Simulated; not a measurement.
# CdO (Pm-3m): energy and pressure against volume

How does CdO (Pm-3m) respond to strong compression and slight expansion?

Method: DFT PBE, scalar-relativistic, plane waves, PAW.

## 1. The structure to begin with

It takes space group Pm-3m (No. 221, cubic). Conventional cell: a = 2.933 Å, b = 2.933 Å, c = 2.933 Å, α = 90.00°, β = 90.00°, γ = 90.00°. Cd (site symmetry m-3m) is surrounded by 8 O at 2.54 Å. O (site symmetry m-3m) has 8 Cd at 2.54 Å as nearest neighbours.

As a file:

```cif
data_structure
_symmetry_space_group_name_H-M 'P 1'
_symmetry_Int_Tables_number 1
_cell_length_a 2.9326
_cell_length_b 2.9326
_cell_length_c 2.9326
_cell_angle_alpha 90.000
_cell_angle_beta 90.000
_cell_angle_gamma 90.000
_cell_volume 25.22
loop_
_atom_site_label
_atom_site_type_symbol
_atom_site_fract_x
_atom_site_fract_y
_atom_site_fract_z
_atom_site_occupancy
Cd1 Cd 0.00000 0.00000 0.00000 1
O1 O 0.50000 0.50000 0.50000 1
```

This cell comes from an earlier session at PBE: 12.610 Å³/atom at -0.01 GPa, on a 12×12×12 mesh.

## 2. Volume × 0.96

input.yaml

```yaml
crystal:
  lattice:
    - [2.892917119, 0.0, 0.0]
    - [0.0, 2.892917119, 0.0]
    - [0.0, 0.0, 2.892917119]
  atoms:
    - { symbol: Cd, position: [0.0, 0.0, 0.0] }
    - { symbol: O, position: [0.5, 0.5, 0.5] }
basis:
  ecutwfc: 420
  ecutrho_ratio: 4
kpoints:
  mp_grid: { grid: [12, 12, 12] }
hamiltonian:
  xc: pbe
scf:
  occupations: { method: gaussian, width: 0.05 }
output:
  forces: true
  stress: true
  eigenvalues: true
```

Started as:

```
$ dft run input.yaml --threads 1 --pin off --max-ram 2560MiB --backend cpu --events-out ev --progress --plain --runs-dir out
```

Output (excerpt; [...] marks lines left out):

```text
Warning: RAYON_NUM_THREADS=1 ignored (pool sized by the plan → 1); use --threads N
[...]
Pseudopotentials: kind: paw
Pseudopotential: Cd, paw, valence charge 20, recommended cutoff 420 eV (normal), Cd.paw
Pseudopotential: O, paw, valence charge 6, recommended cutoff 420 eV (normal), O.paw
Functional definition: PBE
[...]
Crystal: 2 atoms, lattice volume = 24.211 Å³
Basis set: ecut = 420 eV, 461 PW (Γ), exchange–correlation on 40×40×40 points (8 copies of the dense FFT grid, shifted against one another)
Bands: 17, of which v1, the nominal top of the filled ones, is band 13 counted from 1 (12 counted from 0)
Symmetry: 48 space group operations
Space group: Pm-3m (ITA 221), of the structure as read, at distance tolerance 2.9e-5 Å
k-points: 84 of 1728
[...]
SCF iter   1: F=—  HF=-8820.623036 eV  |F-HF|=—  |Δ(HF+E_count)|=         —  Δρ=1.52e-3  dr2=4.76e-4  ethr=1.77e-3  ⟨swp⟩=5.2  Hψ=6314  notcnv=0
[...]
SCF iter   6: F=-8820.623108 eV  HF=-8820.623108 eV  |F-HF|=2.00e-11  |Δ(HF+E_count)|=   1.28e-9  Δρ=4.62e-7  dr2=2.46e-11  ethr=2.76e-11  ⟨swp⟩=1.9  Hψ=4371  notcnv=0
[...]
SCF converged after 6 iterations
Free energy (F): -8820.623108 eV
[...]
E sigma→0 (E₀):  -8820.622947 eV
Entropy (-TS):   -0.000321 eV (-0.161 meV/atom)
Fermi energy:    14.151049 eV
[...]
--- Forces (eV/Å), atoms counted from 1 ---
  atom   1  Cd    -0.00000000     0.00000000     0.00000000
  atom   2  O      0.00000000    -0.00000000     0.00000000
[...]
--- Stress (GPa, compression-positive) ---
        5.803141       0.000000       0.000000
        0.000000       5.803141       0.000000
        0.000000       0.000000       5.803141
  P = ⅓ Tr σ = 5.8031 GPa (58.031 kbar)
--- Band table (eV; the first three rows and the last of 84) ---
  k-point 0: bands = ["-87.0713", "-48.1331", "-48.1331", "-48.1331", "-3.2653", "5.8359", "5.8359", "7.5126", "7.5126", "7.5126", "12.7112", "13.0261", "13.0261", "13.0261", "28.5154", "28.5154", "30.3541"]
[...]
```

Run time: 0.89 s. Hardware: 1 thread of Intel Xeon 6975P-C (Granite Rapids), shared host; peak memory 0.35 GiB.

Result: volume 12.105 Å³/atom, pressure 5.80 GPa, a metal on this mesh.

## 3. Volume × 1.04

Edit input.yaml of step 2 so:

```diff
@@ -2,5 +2,5 @@
   lattice:
-    - [2.892917119, 0.0, 0.0]
-    - [0.0, 2.892917119, 0.0]
-    - [0.0, 0.0, 2.892917119]
+    - [2.9711416691, 0.0, 0.0]
+    - [0.0, 2.9711416691, 0.0]
+    - [0.0, 0.0, 2.9711416691]
   atoms:
```

Started as:

```
$ dft run input.yaml --threads 1 --pin off --max-ram 2560MiB --backend cpu --events-out ev --progress --plain --runs-dir out
```

Output (excerpt; [...] marks lines left out):

```text
Warning: RAYON_NUM_THREADS=1 ignored (pool sized by the plan → 1); use --threads N
[...]
[... 4 set-up lines as earlier in the session ...]
[...]
Crystal: 2 atoms, lattice volume = 26.228 Å³
Basis set: ecut = 420 eV, 485 PW (Γ), exchange–correlation on 40×40×40 points (8 copies of the dense FFT grid, shifted against one another)
Bands: 17, of which v1, the nominal top of the filled ones, is band 13 counted from 1 (12 counted from 0)
[... 1 set-up line as earlier in the session ...]
Space group: Pm-3m (ITA 221), of the structure as read, at distance tolerance 3.0e-5 Å
k-points: 84 of 1728
[...]
SCF iter   1: F=—  HF=-8820.625582 eV  |F-HF|=—  |Δ(HF+E_count)|=         —  Δρ=1.81e-3  dr2=8.71e-4  ethr=1.77e-3  ⟨swp⟩=5.3  Hψ=6366  notcnv=0
[...]
SCF iter   6: F=-8820.625664 eV  HF=-8820.625664 eV  |F-HF|=1.82e-12  |Δ(HF+E_count)|=   4.90e-9  Δρ=3.31e-7  dr2=2.47e-11  ethr=1.23e-11  ⟨swp⟩=1.6  Hψ=3986  notcnv=0
[...]
SCF converged after 6 iterations
Free energy (F): -8820.625664 eV
[...]
E sigma→0 (E₀):  -8820.625482 eV
Entropy (-TS):   -0.000362 eV (-0.181 meV/atom)
Fermi energy:    12.595435 eV
[...]
--- Forces (eV/Å), atoms counted from 1 ---
  atom   1  Cd    -0.00000000    -0.00000000     0.00000000
  atom   2  O      0.00000000     0.00000000     0.00000000
[...]
--- Stress (GPa, compression-positive) ---
       -4.593913       0.000000      -0.000000
       -0.000000      -4.593913       0.000000
        0.000000       0.000000      -4.593913
  P = ⅓ Tr σ = -4.5939 GPa (-45.939 kbar)
--- Band table (eV; the first three rows and the last of 84) ---
  k-point 0: bands = ["-88.6307", "-49.6945", "-49.6945", "-49.6945", "-4.3379", "4.4900", "4.4900", "5.9029", "5.9029", "5.9029", "10.9031", "11.6451", "11.6451", "11.6451", "26.4481", "26.4481", "27.8356"]
[...]
```

Wall time 0.99 s (1 thread of Intel Xeon 6975P-C (Granite Rapids), shared host); peak memory 0.35 GiB.

Read off: volume 13.114 Å³/atom, pressure -4.59 GPa, no gap.

## 4. Volume × 0.92

Edit input.yaml of step 3 so:

```diff
@@ -2,5 +2,5 @@
   lattice:
-    - [2.9711416691, 0.0, 0.0]
-    - [0.0, 2.9711416691, 0.0]
-    - [0.0, 0.0, 2.9711416691]
+    - [2.8521663794, 0.0, 0.0]
+    - [0.0, 2.8521663794, 0.0]
+    - [0.0, 0.0, 2.8521663794]
   atoms:
```

Started as:

```
$ dft run input.yaml --threads 1 --pin off --max-ram 2560MiB --backend cpu --events-out ev --progress --plain --runs-dir out
```

Output (excerpt; [...] marks lines left out):

```text
Warning: RAYON_NUM_THREADS=1 ignored (pool sized by the plan → 1); use --threads N
[...]
[... 4 set-up lines as earlier in the session ...]
[...]
Crystal: 2 atoms, lattice volume = 23.202 Å³
Basis set: ecut = 420 eV, 461 PW (Γ), exchange–correlation on 40×40×40 points (8 copies of the dense FFT grid, shifted against one another)
Bands: 17, of which v1, the nominal top of the filled ones, is band 13 counted from 1 (12 counted from 0)
[... 2 set-up lines as earlier in the session ...]
k-points: 84 of 1728
[...]
SCF iter   1: F=—  HF=-8820.564300 eV  |F-HF|=—  |Δ(HF+E_count)|=         —  Δρ=1.91e-3  dr2=6.43e-4  ethr=1.77e-3  ⟨swp⟩=5.1  Hψ=6301  notcnv=0
[...]
SCF iter   6: F=-8820.564339 eV  HF=-8820.564339 eV  |F-HF|=1.64e-11  |Δ(HF+E_count)|=  2.47e-10  Δρ=6.45e-7  dr2=5.48e-11  ethr=5.41e-12  ⟨swp⟩=1.0  Hψ=3873  notcnv=0
[...]
SCF converged after 6 iterations
Free energy (F): -8820.564339 eV
[...]
E sigma→0 (E₀):  -8820.564188 eV
Entropy (-TS):   -0.000302 eV (-0.151 meV/atom)
Fermi energy:    15.037680 eV
[...]
--- Forces (eV/Å), atoms counted from 1 ---
  atom   1  Cd    -0.00000000    -0.00000000    -0.00000000
  atom   2  O      0.00000000    -0.00000000     0.00000000
[...]
--- Stress (GPa, compression-positive) ---
       13.153938      -0.000000       0.000000
        0.000000      13.153938       0.000000
        0.000000       0.000000      13.153938
  P = ⅓ Tr σ = 13.1539 GPa (131.539 kbar)
--- Band table (eV; the first three rows and the last of 84) ---
  k-point 0: bands = ["-86.1975", "-47.2580", "-47.2580", "-47.2580", "-2.6694", "6.5825", "6.5825", "8.4158", "8.4158", "8.4158", "13.7521", "13.8058", "13.8058", "13.8058", "29.6767", "29.6767", "31.7708"]
[...]
```

It took 0.86 s on 1 thread of Intel Xeon 6975P-C (Granite Rapids), shared host; peak memory 0.35 GiB.

Result: volume 11.601 Å³/atom, pressure 13.15 GPa, metallic.

## 5. Volume × 0.88

Edit input.yaml of step 4 so:

```diff
@@ -2,5 +2,5 @@
   lattice:
-    - [2.8521663794, 0.0, 0.0]
-    - [0.0, 2.8521663794, 0.0]
-    - [0.0, 0.0, 2.8521663794]
+    - [2.8102166624, 0.0, 0.0]
+    - [0.0, 2.8102166624, 0.0]
+    - [0.0, 0.0, 2.8102166624]
   atoms:
```

Started as:

```
$ dft run input.yaml --threads 1 --pin off --max-ram 2560MiB --backend cpu --events-out ev --progress --plain --runs-dir out
```

Output (excerpt; [...] marks lines left out):

```text
Warning: RAYON_NUM_THREADS=1 ignored (pool sized by the plan → 1); use --threads N
[...]
[... 4 set-up lines as earlier in the session ...]
[...]
Crystal: 2 atoms, lattice volume = 22.193 Å³
Basis set: ecut = 420 eV, 461 PW (Γ), exchange–correlation on 40×40×40 points (8 copies of the dense FFT grid, shifted against one another)
Bands: 17, of which v1, the nominal top of the filled ones, is band 13 counted from 1 (12 counted from 0)
[... 1 set-up line as earlier in the session ...]
Space group: Pm-3m (ITA 221), of the structure as read, at distance tolerance 2.8e-5 Å
k-points: 84 of 1728
[...]
SCF iter   1: F=—  HF=-8820.453470 eV  |F-HF|=—  |Δ(HF+E_count)|=         —  Δρ=2.61e-3  dr2=1.17e-3  ethr=1.77e-3  ⟨swp⟩=5.2  Hψ=6266  notcnv=0
[...]
SCF iter   6: F=-8820.453363 eV  HF=-8820.453363 eV  |F-HF|=1.38e-10  |Δ(HF+E_count)|=   3.51e-9  Δρ=1.14e-6  dr2=9.70e-11  ethr=1.97e-11  ⟨swp⟩=1.6  Hψ=3971  notcnv=0
[...]
SCF converged after 6 iterations
Free energy (F): -8820.453363 eV
[...]
E sigma→0 (E₀):  -8820.453217 eV
Entropy (-TS):   -0.000292 eV (-0.146 meV/atom)
Fermi energy:    16.011467 eV
[...]
--- Forces (eV/Å), atoms counted from 1 ---
  atom   1  Cd    -0.00000000     0.00000000     0.00000000
  atom   2  O      0.00000000     0.00000000     0.00000000
[...]
--- Stress (GPa, compression-positive) ---
       22.461617      -0.000000       0.000000
        0.000000      22.461617       0.000000
        0.000000       0.000000      22.461617
  P = ⅓ Tr σ = 22.4616 GPa (224.616 kbar)
--- Band table (eV; the first three rows and the last of 84) ---
  k-point 0: bands = ["-85.2504", "-46.3089", "-46.3089", "-46.3089", "-2.0271", "7.3861", "7.3861", "9.3960", "9.3960", "9.3960", "14.6560", "14.6560", "14.6560", "14.9021", "30.9376", "30.9376", "33.3107"]
[...]
```

Wall time 0.81 s (1 thread of Intel Xeon 6975P-C (Granite Rapids), shared host); peak memory 0.35 GiB.

Read off: volume 11.097 Å³/atom, pressure 22.46 GPa, a metal on this mesh.

## 6. Volume × 0.84

Edit input.yaml of step 5 so:

```diff
@@ -2,5 +2,5 @@
   lattice:
-    - [2.8102166624, 0.0, 0.0]
-    - [0.0, 2.8102166624, 0.0]
-    - [0.0, 0.0, 2.8102166624]
+    - [2.7669756831, 0.0, 0.0]
+    - [0.0, 2.7669756831, 0.0]
+    - [0.0, 0.0, 2.7669756831]
   atoms:
```

Started as:

```
$ dft run input.yaml --threads 1 --pin off --max-ram 2560MiB --backend cpu --events-out ev --progress --plain --runs-dir out
```

Output (excerpt; [...] marks lines left out):

```text
Warning: RAYON_NUM_THREADS=1 ignored (pool sized by the plan → 1); use --threads N
[...]
[... 4 set-up lines as earlier in the session ...]
[...]
Crystal: 2 atoms, lattice volume = 21.184 Å³
Basis set: ecut = 420 eV, 437 PW (Γ), exchange–correlation on 40×40×40 points (8 copies of the dense FFT grid, shifted against one another)
Bands: 17, of which v1, the nominal top of the filled ones, is band 13 counted from 1 (12 counted from 0)
[... 2 set-up lines as earlier in the session ...]
k-points: 84 of 1728
[...]
SCF iter   1: F=—  HF=-8820.277014 eV  |F-HF|=—  |Δ(HF+E_count)|=         —  Δρ=3.76e-3  dr2=2.42e-3  ethr=1.77e-3  ⟨swp⟩=5.0  Hψ=6249  notcnv=0
[...]
SCF iter   6: F=-8820.276527 eV  HF=-8820.276527 eV  |F-HF|=1.42e-10  |Δ(HF+E_count)|=   1.32e-9  Δρ=1.01e-6  dr2=5.07e-11  ethr=2.01e-11  ⟨swp⟩=1.8  Hψ=4233  notcnv=0
[...]
SCF converged after 6 iterations
Free energy (F): -8820.276527 eV
[...]
E sigma→0 (E₀):  -8820.276414 eV
Entropy (-TS):   -0.000226 eV (-0.113 meV/atom)
Fermi energy:    17.116676 eV
[...]
--- Forces (eV/Å), atoms counted from 1 ---
  atom   1  Cd    -0.00000000     0.00000000    -0.00000000
  atom   2  O      0.00000000    -0.00000000     0.00000000
[...]
--- Stress (GPa, compression-positive) ---
       34.173575      -0.000000       0.000000
        0.000000      34.173575       0.000000
       -0.000000       0.000000      34.173575
  P = ⅓ Tr σ = 34.1736 GPa (341.736 kbar)
--- Band table (eV; the first three rows and the last of 84) ---
  k-point 0: bands = ["-84.2203", "-45.2765", "-45.2765", "-45.2765", "-1.3278", "8.2528", "8.2528", "10.4633", "10.4633", "10.4633", "15.5914", "15.5914", "15.5914", "16.1790", "32.3122", "32.3122", "34.9915"]
[...]
```

Run time: 0.79 s. Hardware: 1 thread of Intel Xeon 6975P-C (Granite Rapids), shared host; peak memory 0.35 GiB.

This gives: volume 10.592 Å³/atom, pressure 34.17 GPa, metallic.

[end of part 1 of 2]
